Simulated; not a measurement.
**Kick test of a cell of CdHg3O4**

The structure comes from a generated guess, relaxed at this level; another structure or a mixture of phases may lie lower.

All numbers below come from an electronic-structure code, DFT PBE, scalar-relativistic, plane waves, PAW. Cutoff 420 eV; k points 12×12×4 on the computed 8-atom cell (Γ-centred); Gaussian smearing, width 0.10 eV; no spin polarisation.

The cell below (8 atoms, space group P4/mmm (No. 123)) is relaxed within its symmetry.

```cif
data_structure
_symmetry_space_group_name_H-M 'P 1'
_symmetry_Int_Tables_number 1
_cell_length_a 3.4352
_cell_length_b 3.4352
_cell_length_c 9.8925
_cell_angle_alpha 90.000
_cell_angle_beta 90.000
_cell_angle_gamma 90.000
_cell_volume 116.74
loop_
_atom_site_label
_atom_site_type_symbol
_atom_site_fract_x
_atom_site_fract_y
_atom_site_fract_z
_atom_site_occupancy
Cd1 Cd 0.50000 0.50000 0.50000 1
Hg1 Hg 0.00000 0.00000 0.74681 1
Hg2 Hg 0.00000 0.00000 0.25319 1
Hg3 Hg 0.50000 0.50000 0.00000 1
O1 O 0.00000 0.00000 0.50000 1
O2 O 0.50000 0.50000 0.25818 1
O3 O 0.00000 0.00000 0.00000 1
O4 O 0.50000 0.50000 0.74182 1
```

For the test it was strained at random (σ = 1.5 % a component), the atoms were moved at random (σ = 0.05 Å), and all was relaxed again on a coarse 6×6×2 mesh (in the run’s order of axes) with 0.20 eV smearing, with no symmetry imposed.

These runs have no spin–orbit coupling, which can matter for Hg.

Question: Does it come back?

Answer: It returns, within 1 meV/atom of the unmoved cell on that mesh and with the same symmetry when read at 0.1 Å (C2/m at 0.01 Å, so small strains and shifts remain). So it is stable against the distortions that fit this cell and that this random move excites. Modes that don't fit the cell aren't tested.

Wall-clock times with 8 atoms in the input, where recorded: PBE single point, 8.2 s; PBE cell relaxation (2 runs), 2.5 to 5.6 min each. They ran on one thread of Arm Neoverse V1. Launch command: `dft run input.yaml --threads 1 --pin off --max-ram 2560MiB --backend cpu --events-out ev --progress --plain --runs-dir out`. The times give a sense of scale, and aren't a controlled comparison. The hosts were shared, and the program was a development build.
